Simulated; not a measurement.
Computed with DFT PBE, scalar-relativistic, plane waves, PAW. Settings: cutoff 420 eV, Γ-centred meshes spaced at most about 0.3 Å⁻¹ (2π included), Gaussian smearing. No spin polarisation.

The zero of energy is the elements' standard structures at the same level; no fitted shifts are applied. The references include black phosphorus.

These are static total energies at zero pressure. Kohn–Sham gaps at this level usually fall short of measured ones. The reference form of P is held partly by dispersion forces, which this level lacks.

The competitors are the elements and 7 reference phases of this chemical system (from databases or known types: GaP, In3Ga, InGa, InGa3, InGaP2, InP, InP3), relaxed at the same level; other known phases may be missing.

Question: Suggest a crystal containing In, Ga and P that lies within 0.1 eV/atom of the hull of database phases or under it, with a gap near 0.8 eV.

Answer: InGaP2, space group P-4m2 (No. 115), at -0.313 eV/atom against the elements, with a gap of 0.76 eV on its mesh. Around In lie 4 P at 2.55 Å; Ga has 4 P at 2.41 Å; P is surrounded by 2 Ga at 2.41 Å and 2 In at 2.55 Å.

Space group P-4m2 (No. 115). a = 4.042 Å, b = 4.042 Å, c = 5.766 Å, α = 90.00°, β = 90.00°, γ = 90.00°
| atom | site | symmetry | x | y | z |
| --- | --- | --- | --- | --- | --- |
| In | 1a | -4m2 | 0.0000 | 0.0000 | 0.0000 |
| Ga | 1c | -4m2 | 0.5000 | 0.5000 | 0.5000 |
| P | 2g | 2mm. | 0.0000 | 0.5000 | 0.7292 |

The lowest competing mixture:

| phase | space group | source | share of atoms | ΔE_f (eV/atom) |
| --- | --- | --- | --- | --- |
| GaP | F-43m (No. 216) | Materials Project | 0.5000 | -0.432 |
| InP | F-43m (No. 216) | Materials Project | 0.5000 | -0.245 |

The candidate lies 26 meV/atom above it (25 meV/atom from unrounded values). The candidate matches no cell in the subsets of the Crystallography Open Database and the Materials Project at hand. Such a margin is small enough for a metastable phase. Checks: phonons real on a 2×2×1 q mesh, imaginary between its points (to 18i cm⁻¹, which can come from the interpolation). Other answers may fit too; this one was computed.
